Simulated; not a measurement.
Space group P3m1 (No. 156). a = 4.251 Å, b = 4.251 Å, c = 10.434 Å, α = 90.00°, β = 90.00°, γ = 120.00°
```
atom  site  symmetry       x       y       z
  Be    1b       3m.  0.3333  0.6667  0.6672
  Zn    1a       3m.  0.0000  0.0000  0.9941
  Zn    1c       3m.  0.6667  0.3333  0.3413
  Te    1b       3m.  0.3333  0.6667  0.9017
  Te    1c       3m.  0.6667  0.3333  0.5970
  Te    1a       3m.  0.0000  0.0000  0.2487
```

Equation of state of this BeZn₂Te₃ structure (not necessarily the ground state), with shape and atoms relaxed at each volume where symmetry leaves them free. These are results of an electronic-structure code, DFT PBE, scalar-relativistic, plane waves, PAW, not measurements.

Settings: cutoff 420 eV, Γ-centred mesh 6×6×4 on the computed 6-atom cell, Gaussian smearing of 0.02 eV; no spin polarisation.

```csv
V (Å³/atom),E − E(largest V) (meV/atom),P (GPa),gap on mesh (eV)
23.947,38.74,7.96,1.72
24.763,4.73,5.46,1.84
25.579,-17.52,3.33,1.88
26.396,-29.79,1.53,1.74
27.212,-33.60,0.00,1.61
28.028,-30.18,-1.30,1.47
28.845,-20.66,-2.41,1.35
29.933,0.00,-3.63,1.18
```

Problem. Fit a third-order Birch–Murnaghan equation, E = E0 + (9V0B0/16)·[(x − 1)³B0' + (x − 1)²(6 − 4x)] with x = (V0/V)^(2/3), to E(V).

Solution. V0 = 27.21 Å³/atom, B0 = 47 GPa, B0' = 4.4.

Spin-orbit coupling is left out, which matters for the bands of heavy elements.

The cell was found from a structure generator's guess, not taken from experiment.

Timing: one of the runs behind this, the PBE cell relaxation (6 atoms in its input), needed 34 s on one thread of Intel Xeon 6975P-C (Granite Rapids), with a peak memory of 0.49 GiB. Command: `dft run input.yaml --threads 1 --pin off --max-ram 2560MiB --backend cpu --events-out ev --progress --plain --runs-dir out`. The host was shared, so the time is rough. The program was a development build.
